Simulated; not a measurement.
Input, command and steps of a relaxation.

```yaml
crystal:
  lattice:
    - [4.0546645372, 0.0, 0.0]
    - [0.0, 4.0546645372, 0.0]
    - [0.0, 0.0, 4.0546645372]
  atoms:
    - { symbol: Os, position: [0.5, 0.0, 0.0] }
    - { symbol: Os, position: [0.0, 0.5, 0.0] }
    - { symbol: Os, position: [0.0, 0.0, 0.5] }
    - { symbol: Rh, position: [0.0, 0.0, 0.0] }
basis:
  ecutwfc: 420
kpoints:
  mp_grid: { grid: [4, 4, 4] }
hamiltonian:
  xc: pbe
scf:
  occupations: { method: gaussian, width: 0.1 }
  lower_state_search: "off"
output:
  forces: true
  stress: true
  eigenvalues: true
relax:
  adjacent_minimum: "off"
  f_tol: 0.04
  max_steps: 70
  cell: { stress_tol: 0.4 }
```

```bash
dft run input.yaml --threads 1 --pin off --max-ram 2560MiB --backend cpu --events-out ev --progress --plain --runs-dir out
```

These are results of an electronic-structure code, DFT PBE, scalar-relativistic, plane waves, PAW, not measurements.

Of 10 frames 10 are shown, positions in Å and forces in eV/Å; the SCF threshold varies from step to step. Steps run on the plane waves of an earlier cell, with a Pulay correction in the pressure. The basis is chosen afresh for the last frame, the zero of the energies, and at times for earlier ones too; energy and pressure step there, also at an unchanged geometry. Here that happened at step 7 (-53 meV/atom, 3.7 GPa); the frames before carry an error of that size.

```xyz
4
Lattice="4.0547 0.0000 0.0000 0.0000 4.0547 0.0000 0.0000 0.0000 4.0547" Properties=species:S:1:pos:R:3:forces:R:3 pbc="T T T" step=1 free_energy_over_end_meV_per_atom=2699.51 pressure_GPa=145.77
Os    2.0273    0.0000    0.0000    0.0000    0.0000    0.0000
Os    0.0000    2.0273    0.0000    0.0000    0.0000    0.0000
Os    0.0000    0.0000    2.0273    0.0000    0.0000    0.0000
Rh    0.0000    0.0000    0.0000    0.0000    0.0000    0.0000
4
Lattice="4.2523 0.0000 0.0000 0.0000 4.2523 0.0000 0.0000 0.0000 4.2523" Properties=species:S:1:pos:R:3:forces:R:3 pbc="T T T" step=2 free_energy_over_end_meV_per_atom=1047.15 pressure_GPa=69.59
Os    2.1262    0.0000    0.0000    0.0000    0.0000    0.0000
Os    0.0000    2.1262    0.0000    0.0000    0.0000    0.0000
Os    0.0000    0.0000    2.1262    0.0000    0.0000    0.0000
Rh    0.0000    0.0000    0.0000    0.0000    0.0000    0.0000
4
Lattice="4.4500 0.0000 0.0000 0.0000 4.4500 0.0000 0.0000 0.0000 4.4500" Properties=species:S:1:pos:R:3:forces:R:3 pbc="T T T" step=3 free_energy_over_end_meV_per_atom=258.97 pressure_GPa=25.14
Os    2.2250    0.0000    0.0000    0.0000    0.0000    0.0000
Os    0.0000    2.2250    0.0000    0.0000    0.0000    0.0000
Os    0.0000    0.0000    2.2250    0.0000    0.0000    0.0000
Rh    0.0000    0.0000    0.0000    0.0000    0.0000    0.0000
4
Lattice="4.5794 0.0000 0.0000 0.0000 4.5794 0.0000 0.0000 0.0000 4.5794" Properties=species:S:1:pos:R:3:forces:R:3 pbc="T T T" step=4 free_energy_over_end_meV_per_atom=74.87 pressure_GPa=6.04
Os    2.2897    0.0000    0.0000    0.0000    0.0000    0.0000
Os    0.0000    2.2897    0.0000    0.0000    0.0000    0.0000
Os    0.0000    0.0000    2.2897    0.0000    0.0000    0.0000
Rh    0.0000    0.0000    0.0000    0.0000    0.0000    0.0000
4
Lattice="4.6341 0.0000 0.0000 0.0000 4.6341 0.0000 0.0000 0.0000 4.6341" Properties=species:S:1:pos:R:3:forces:R:3 pbc="T T T" step=5 free_energy_over_end_meV_per_atom=60.75 pressure_GPa=-0.51
Os    2.3170    0.0000    0.0000    0.0000    0.0000    0.0000
Os    0.0000    2.3170    0.0000    0.0000    0.0000    0.0000
Os    0.0000    0.0000    2.3170    0.0000    0.0000    0.0000
Rh    0.0000    0.0000    0.0000    0.0000    0.0000    0.0000
4
Lattice="4.6296 0.0000 0.0000 0.0000 4.6296 0.0000 0.0000 0.0000 4.6296" Properties=species:S:1:pos:R:3:forces:R:3 pbc="T T T" step=6 free_energy_over_end_meV_per_atom=60.60 pressure_GPa=0.00
Os    2.3148    0.0000    0.0000    0.0000    0.0000    0.0000
Os    0.0000    2.3148    0.0000    0.0000    0.0000    0.0000
Os    0.0000    0.0000    2.3148    0.0000    0.0000    0.0000
Rh    0.0000    0.0000    0.0000    0.0000    0.0000    0.0000
4
Lattice="4.6296 0.0000 0.0000 0.0000 4.6296 0.0000 0.0000 0.0000 4.6296" Properties=species:S:1:pos:R:3:forces:R:3 pbc="T T T" step=7 free_energy_over_end_meV_per_atom=7.81 pressure_GPa=3.71
Os    2.3148    0.0000    0.0000    0.0000    0.0000    0.0000
Os    0.0000    2.3148    0.0000    0.0000    0.0000    0.0000
Os    0.0000    0.0000    2.3148    0.0000    0.0000    0.0000
Rh    0.0000    0.0000    0.0000    0.0000    0.0000    0.0000
4
Lattice="4.6622 0.0000 0.0000 0.0000 4.6622 0.0000 0.0000 0.0000 4.6622" Properties=species:S:1:pos:R:3:forces:R:3 pbc="T T T" step=8 free_energy_over_end_meV_per_atom=0.62 pressure_GPa=0.84
Os    2.3311    0.0000    0.0000    0.0000    0.0000    0.0000
Os    0.0000    2.3311    0.0000    0.0000    0.0000    0.0000
Os    0.0000    0.0000    2.3311    0.0000    0.0000    0.0000
Rh    0.0000    0.0000    0.0000    0.0000    0.0000    0.0000
4
Lattice="4.6720 0.0000 0.0000 0.0000 4.6720 0.0000 0.0000 0.0000 4.6720" Properties=species:S:1:pos:R:3:forces:R:3 pbc="T T T" step=9 free_energy_over_end_meV_per_atom=0.26 pressure_GPa=0.04
Os    2.3360    0.0000    0.0000    0.0000    0.0000    0.0000
Os    0.0000    2.3360    0.0000    0.0000    0.0000    0.0000
Os    0.0000    0.0000    2.3360    0.0000    0.0000    0.0000
Rh    0.0000    0.0000    0.0000    0.0000    0.0000    0.0000
4
Lattice="4.6720 0.0000 0.0000 0.0000 4.6720 0.0000 0.0000 0.0000 4.6720" Properties=species:S:1:pos:R:3:forces:R:3 pbc="T T T" step=10 free_energy_over_end_meV_per_atom=0.00 pressure_GPa=0.02
Os    2.3360    0.0000    0.0000    0.0000    0.0000    0.0000
Os    0.0000    2.3360    0.0000    0.0000    0.0000    0.0000
Os    0.0000    0.0000    2.3360    0.0000    0.0000    0.0000
Rh    0.0000    0.0000    0.0000    0.0000    0.0000    0.0000
```

The start puts this composition into another compound's structure type, which needn't suit it. The cell swells from 16.7 to 25.5 Å³ an atom, so the end can be far from any stable crystal. At the end the space group is Pm-3m (tolerance 0.05 Å).

It took 19 s on 1 thread of Intel(R) Xeon(R) Platinum 8488C (Sapphire Rapids), with other jobs on the host, peak memory 0.41 GiB.

The k mesh is coarse. Spin–orbit coupling is left out, which can shift energies with elements as heavy as these.